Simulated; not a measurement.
# Cd2TeSe: the cost of one run

The runs shown are made with an electronic-structure code. PAW datasets, plane waves. Computed at 0 K without zero-point motion; spin polarisation is off.

### Step 1. The structure to begin with

The cell was relaxed beforehand with r2SCAN.

It is trigonal, P3m1 (No. 156); a = 4.487 Å, c = 7.339 Å in the conventional setting, 32.00 Å³ an atom. Around Cd lie 1 Se at 2.66 Å and 3 Te at 2.80 Å; around Cd lie 3 Se at 2.71 Å and 1 Te at 2.84 Å; around Te lie 4 Cd at 2.80–2.84 Å; around Se lie 4 Cd at 2.66–2.71 Å.

Structure file:

```xyz
4
Lattice="4.4874 0.0000 0.0000 -2.2437 3.8862 0.0000 0.0000 0.0000 7.3392" Properties=species:S:1:pos:R:3 pbc="T T T"
Cd    2.2437    1.2954    3.5489
Cd    0.0000    0.0000    0.1108
Te    0.0000    0.0000    4.6075
Se    2.2437    1.2954    0.8921
```

### Step 2. PBE bands along the symmetry lines

Input file input.yaml:

```yaml
crystal:
  lattice:
    - [4.4874137511, 0.0, 0.0]
    - [-2.2437068756, 3.8862143057, 0.0]
    - [0.0, 0.0, 7.3391998929]
  atoms:
    - { symbol: Cd, position: [0.6666666667, 0.3333333333, 0.4835517927] }
    - { symbol: Cd, position: [0.0, 0.0, 0.0151037454] }
    - { symbol: Te, position: [0.0, 0.0, 0.6277962965] }
    - { symbol: Se, position: [0.6666666667, 0.3333333333, 0.1215491654] }
kpoints:
  mp_grid: { grid: [6, 6, 4] }
  band_path:
    path:
      - [[0.0, 0.0, 0.0], [0.5, 4.35632704657e-17, -3.284595637941e-18], [0.3333333333333, 0.3333333333333, -1.008153624166e-18], [0.0, 0.0, 0.0], [-1.070210937543e-34, 8.142595806739e-35, 0.5], [0.5, 4.420151849931e-17, 0.5], [0.3333333333333, 0.3333333333333, 0.5], [-1.070210937543e-34, 8.142595806739e-35, 0.5]]
      - [[0.5, 4.420151849931e-17, 0.5], [0.5, 4.35632704657e-17, -3.284595637941e-18]]
      - [[0.3333333333333, 0.3333333333333, 0.5], [0.3333333333333, 0.3333333333333, -1.008153624166e-18]]
    npoints: 10
hamiltonian:
  xc: pbe
scf:
  occupations: { method: fermi_dirac, width: 0.02 }
  n_extra_bands: 5
output:
  forces: true
  stress: true
  eigenvalues: true
```

Command:

```bash
> dft run input.yaml --threads 2 --pin off --max-ram 2211MiB --backend cpu --events-out ev --progress --plain --runs-dir out
```

**Question.** How long does this run take on 2 threads of Arm Neoverse V1, shared host, and how much memory does it need?

About 19 s, with a peak of 0.53 GiB.
